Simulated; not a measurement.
Sc2GaSbAs2: competing structures

Theory: DFT PBE, scalar-relativistic, plane waves, PAW. All cells share a 420 eV cutoff and Γ-centred k meshes spaced at most about 0.3 Å⁻¹ (about 0.25 or finer for metals, 2π included). No spin polarisation.

Energies over the elements count from the elements' standard structures at the same level, with no fitted energy shifts.

Temperature and zero-point effects are left out. Larger cells and other orderings weren't all tried, so the list isn't exhaustive. Spin–orbit coupling, which can matter for Sb, is left out. The reference form of As is held partly by dispersion forces, which this level lacks.

Invented guesses were relaxed alike, and ends that match in structure were merged. ΔE counts from the first row. Coordination counts As or Sb atoms around Ga and Sc (for each partner element, those within 1.25 times its shortest distance or 1.15 times the sum of covalent radii, where it is the nearest in units of that sum or under 1.3; a plus sign parts groups by distance over the sum of covalent radii; the shortest distance is added where it exceeds 1.18 times the sum of covalent radii). The ends were matched against large subsets of the Crystallography Open Database and the Materials Project, so a missing match doesn't prove that a structure is unreported.

```
#             reached from  type and space group  atoms  Å³/atom           coordination  ΔE (meV/atom)  gap on mesh (eV)  in databases
1  Nd2FeSi2Ru type (P-4m2)       P-4m2 (No. 115)      6     21.0             Sc 7, Ga 4              0              0.00      no match
2   CeNi2B2C type (I4/mmm)      I4/mmm (No. 139)      6     25.7           Sc 4+4, Ga 2            208              0.00      no match
3    LaYMn2Si2 type (P4mm)         P4mm (No. 99)      6     22.8             Sc 6, Ga 1            226              0.00      no match
4              random cell      P4/mmm (No. 123)      6     26.6           Sc 4, Ga 2+4            558              0.00      no match
5              random cell      P6/mmm (No. 191)      6     39.2  Sc 1, Ga 2 from 5.5 Å           1563              0.00      no match
```

The lowest: Space group P-4m2 (No. 115), tetragonal, a = 3.958 Å, c = 8.051 Å. Around Sc lie 5 As at 2.74–2.80 Å, 2 Ga at 3.27 Å and 2 Sb at 3.27 Å; around Ga lie 4 Sb at 2.80 Å, 4 Sc at 3.27 Å and 4 As at 3.36 Å; around Sb lie 4 Ga at 2.80 Å, 4 Sc at 3.27 Å and 4 As at 3.36 Å; As has 5 Sc at 2.74–2.80 Å, 2 Ga at 3.36 Å and 2 Sb at 3.36 Å. Its energy over the elements is −0.70 eV/atom. It lies below the elements, which doesn't yet make it stable against other compounds or structures. An observed structure of this formula, if there is one, may be missing.

```
CELL_PARAMETERS angstrom
3.95839 0.00000 0.00000
0.00000 3.95839 0.00000
0.00000 0.00000 8.05145
ATOMIC_POSITIONS crystal
Sc 0.50000 0.00000 0.32341
Sc 0.00000 0.50000 0.67659
Ga 0.00000 0.00000 0.00000
Sb 0.50000 0.50000 0.00000
As 0.50000 0.00000 0.66348
As 0.00000 0.50000 0.33652
```

The second: Space group I4/mmm (No. 139), tetragonal, a = 5.252 Å, c = 11.173 Å. Sc has 4 As at 2.64 Å, 4 Sc at 3.71 Å, 4 Ga at 3.83 Å and 4 Sb at 3.83 Å; Ga is surrounded by 2 As at 2.52 Å; Sb is surrounded by 2 As at 3.06 Å; around As lie 1 Ga at 2.52 Å, 4 Sc at 2.64 Å and 1 Sb at 3.06 Å. Counting As or Sb atoms around Ga and Sc, the first has Sc 7, Ga 4 and the second has Sc 4+4, Ga 2. Cells relaxed within their symmetry can be saddle points.

```cif
data_structure
_symmetry_space_group_name_H-M 'P 1'
_symmetry_Int_Tables_number 1
_cell_length_a 6.7084
_cell_length_b 6.7084
_cell_length_c 6.7084
_cell_angle_alpha 133.906
_cell_angle_beta 133.906
_cell_angle_gamma 67.235
_cell_volume 154.12
loop_
_atom_site_label
_atom_site_type_symbol
_atom_site_fract_x
_atom_site_fract_y
_atom_site_fract_z
_atom_site_occupancy
Sc1 Sc 0.75000 0.25000 0.50000 1
Sc2 Sc 0.25000 0.75000 0.50000 1
Ga1 Ga 0.00000 0.00000 0.00000 1
Sb1 Sb 0.50000 0.50000 0.00000 1
As1 As 0.22594 0.22594 0.00000 1
As2 As 0.77406 0.77406 0.00000 1
```

Some types were kept out of the candidates beforehand, so the set may lack a known form.
